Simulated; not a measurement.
Molecular dynamics on a 2×2×1 supercell (16 atoms) of BiB2P (ordering on zincblende), relaxed with r2SCAN. Forces come from PBE in a PAW code: constant energy and volume (NVE), velocities drawn at 300 K, steps of 2 fs. Computed, non-magnetic; the trajectory is short and the cell small, so nothing here is a converged average. The structure comes from a prototype and may be hypothetical.

```yaml
crystal:
  lattice:
    - [7.0017020996, 0.0, 0.0]
    - [0.0, 7.0017020996, 0.0]
    - [0.0, 0.0, 5.084963968]
  atoms:
    - { symbol: P, position: [0.0, 0.0, 0.0] }
    - { symbol: B, position: [0.0, 0.25, 0.7953522907] }
    - { symbol: Bi, position: [0.25, 0.25, 0.5] }
    - { symbol: B, position: [0.25, 0.0, 0.2046477093] }
    - { symbol: P, position: [0.0, 0.5, 0.0] }
    - { symbol: B, position: [0.0, 0.75, 0.7953522907] }
    - { symbol: Bi, position: [0.25, 0.75, 0.5] }
    - { symbol: B, position: [0.25, 0.5, 0.2046477093] }
    - { symbol: P, position: [0.5, 0.0, 0.0] }
    - { symbol: B, position: [0.5, 0.25, 0.7953522907] }
    - { symbol: Bi, position: [0.75, 0.25, 0.5] }
    - { symbol: B, position: [0.75, 0.0, 0.2046477093] }
    - { symbol: P, position: [0.5, 0.5, 0.0] }
    - { symbol: B, position: [0.5, 0.75, 0.7953522907] }
    - { symbol: Bi, position: [0.75, 0.75, 0.5] }
    - { symbol: B, position: [0.75, 0.5, 0.2046477093] }
kpoints:
  mp_grid: { grid: [2, 2, 4] }
hamiltonian:
  xc: pbe
scf:
  occupations: { method: fermi_dirac, width: 0.026 }
md:
  ensemble: nve
  temperature: 300
  timestep: 2.0
  n_steps: 40
  initial_velocities: maxwell_boltzmann
  seed: 1183
```

Command: `dft run input.yaml --threads 4 --pin off --max-ram 3686MiB --backend cpu --events-out ev --progress --plain --runs-dir out`.

Task: What wall time did it need on 4 threads of Arm Neoverse V1, on a shared host, and what peak of host memory did it reach?

Result: About 2.1 min, with a peak of 0.81 GiB.

```tsv
step	t (fs)	T (K)	free energy F from step 0 (meV/atom)	kinetic energy (meV/atom)	largest force (eV/Å)
0	0	300	0.0	36.4	0.21
1	2	287	1.6	34.8	0.48
2	4	257	5.3	31.1	0.82
3	6	215	10.4	26.1	1.16
4	8	170	16.0	20.5	1.45
5	10	128	21.1	15.5	1.67
6	12	97	24.9	11.8	1.79
7	14	83	26.6	10.0	1.81
8	16	86	26.2	10.4	1.72
9	18	104	23.9	12.6	1.56
10	20	133	20.4	16.2	1.39
11	22	166	16.3	20.1	1.18
12	24	196	12.7	23.7	1.13
13	26	217	10.2	26.2	1.08
14	28	224	9.2	27.2	1.01
15	30	217	10.1	26.3	0.92
16	32	197	12.6	23.8	0.83
17	34	167	16.2	20.3	1.04
18	36	134	20.3	16.3	1.22
19	38	104	24.0	12.6	1.35
20	40	82	26.7	9.9	1.43
21	42	72	27.9	8.7	1.45
22	44	76	27.4	9.2	1.43
23	46	92	25.4	11.2	1.36
24	48	118	22.2	14.3	1.31
25	50	147	18.7	17.8	1.32
26	52	175	15.3	21.2	1.30
27	54	195	12.8	23.7	1.24
28	56	205	11.6	24.8	1.16
29	58	202	11.9	24.5	1.09
30	60	187	13.8	22.7	1.08
31	62	162	16.8	19.7	1.07
32	64	132	20.5	16.0	1.08
33	66	101	24.3	12.2	1.19
34	68	75	27.5	9.1	1.26
35	70	59	29.5	7.1	1.38
36	72	56	29.9	6.7	1.44
37	74	65	28.7	7.9	1.43
38	76	87	26.1	10.5	1.36
39	78	115	22.6	13.9	1.23
40	80	145	18.9	17.5	1.10
```

The temperature starts at 300 K, is lowest at step 36 (56 K, 72 fs) and ends at 145 K. The atoms start on their lattice sites with kinetic energy alone, so much of it first passes into potential energy. The conserved energy stays within 0.28 meV an atom. By the last step the atoms have moved 0.07 Å in the root mean square, the drift of the whole cell taken out, 0.12 Å at most.

Positions (Å) and forces (eV/Å) at step 40:
```
P   -0.001   0.012  -0.047    -0.379   0.352   0.158
B   -0.009   1.808   3.999    -0.015  -0.455   0.207
Bi   1.763   1.734   2.517    -0.366   0.217   0.174
B    1.657   0.016   0.982     0.701  -0.171   0.518
P   -0.001   3.502  -0.016    -0.488   0.192   0.186
B    0.114   5.267   4.076    -0.778  -0.171  -0.308
Bi   1.781   5.238   2.489     0.338   0.163   0.378
B    1.701   3.482   0.984     0.593  -0.036   0.245
P    3.446   0.034   0.054     0.436  -0.459  -0.340
B    3.483   1.702   4.081    -0.034   0.622  -0.075
Bi   5.202   1.725   2.553     0.496   0.412  -0.148
B    5.269  -0.006   1.034    -0.378   0.017  -0.125
P    3.494   3.503   0.004    -0.331   0.186  -0.170
B    3.573   5.325   4.096    -0.950  -0.501  -0.057
Bi   5.270   5.294   2.613     0.682  -0.521  -0.691
B    5.183   3.504   1.058     0.472   0.154   0.047
```
